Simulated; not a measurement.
**From three elastic constants to directional properties of CaF$_{2}$**

All numbers below come from DFT PBE0, scalar-relativistic, plane waves, PAW. Cutoff 420 eV, 6×6×6 k-points (Γ-centred), fixed occupations. No spin polarisation.

The cell is fixed (symmetry leaves no force on the atoms) and stands under 0.0 GPa:
```cif
data_structure
_symmetry_space_group_name_H-M 'Fm-3m'
_symmetry_Int_Tables_number 225
_cell_length_a 5.4640
_cell_length_b 5.4640
_cell_length_c 5.4640
_cell_angle_alpha 90.000
_cell_angle_beta 90.000
_cell_angle_gamma 90.000
_cell_volume 163.13
loop_
_atom_site_label
_atom_site_type_symbol
_atom_site_symmetry_multiplicity
_atom_site_Wyckoff_symbol
_atom_site_fract_x
_atom_site_fract_y
_atom_site_fract_z
_atom_site_occupancy
Ca1 Ca 4 a 0.00000 0.00000 0.00000 1
F1 F 8 c 0.25000 0.75000 0.75000 1
```

The cell is the ideal cubic fluorite prototype.

With ions relaxed, on the cubic axes: C11 = 165.2, C12 = 43.2, C44 = 32.8 GPa. The density is 3.179 g/cm³.

Q: Is the crystal stable against strain, and how anisotropic is it?

A: Born's conditions hold: C11 + 2C12 = 251.7, C11 − C12 = 122.0 and C44 = 32.8 GPa are all positive. B = (C11 + 2C12)/3 = 83.9 GPa. The two shear moduli are C44 and C′ = (C11 − C12)/2 = 61.0 GPa, so Zener's ratio is A = C44/C′ = 0.54: the shear C44 is the soft one, as in NaCl, KCl, the halide perovskites and the bcc metals V, Nb, Cr and Mo. The Cauchy pressure C12 − C44 is 10.4 GPa; it would vanish for pair forces between atoms on inversion centres at zero pressure, and a positive value is usual with metallic or many-body binding, and where atoms off inversion centres relax under shear, which lowers C44.

Q: Give the sound speeds along the three symmetry directions.

A: The Christoffel equation gives ρv² for each branch:
| direction | branch | ρv² | GPa | v (m/s) |
| --- | --- | --- | --- | --- |
| [100] | L | C11 | 165.2 | 7209 |
| [100] | T (×2) | C44 | 32.8 | 3214 |
| [110] | L | (C11 + C12 + 2C44)/2 | 137.1 | 6566 |
| [110] | T, u ∥ [001] | C44 | 32.8 | 3214 |
| [110] | T, u ∥ [1-10] | (C11 − C12)/2 | 61.0 | 4381 |
| [111] | L | (C11 + 2C12 + 4C44)/3 | 127.7 | 6337 |
| [111] | T (×2) | (C11 − C12 + C44)/3 | 51.6 | 4029 |

Q: How does Young's modulus depend on direction?

A: Inverting gives S11 = 6.789, S12 = -1.408, S44 = 30.460 TPa⁻¹. Along a unit vector (l, m, n), 1/E = S11 − 2(S11 − S12 − S44/2)(l²m² + m²n² + n²l²), where the last bracket is 0, 1/4 and 1/3 for [100], [110] and [111]: E = 147, 97 and 87 GPa. With A < 1 the cube edge is stiffest. For a film on (001), the biaxial modulus is C11 + C12 − 2C12²/C11 = 186 GPa and the normal strain is −2C12/C11 = -0.52 times the in-plane one.

Cost: 2 runs of about 7.8 core-minutes in all, on Arm Neoverse V2 (shared hosts).

CaF₂ is stiffest along the cube edges and softest along the body diagonals, although its Ca–F bonds point along the diagonals. Stretching these bonds alone would not favour the cube edge. The fluoride ions, however, form a simple cubic sublattice whose nearest F–F contacts lie along ⟨100⟩, and their repulsion probably adds to C11 while contributing little to C44.

Internal relaxation acts in the same direction. Fluoride sits on a tetrahedral site without inversion symmetry, so a C44 shear lets the two fluoride sublattices move against each other, the pattern of the Raman-active mode. Symmetry forbids this response under the tetragonal shear C′. The positive Cauchy pressure is therefore compatible with ionic bonding and is no sign of metallic character, though the relaxed constants alone cannot separate internal strain from many-body forces.

The positive elastic moduli establish stability only against small homogeneous strains, not against phonons at finite wavevector.
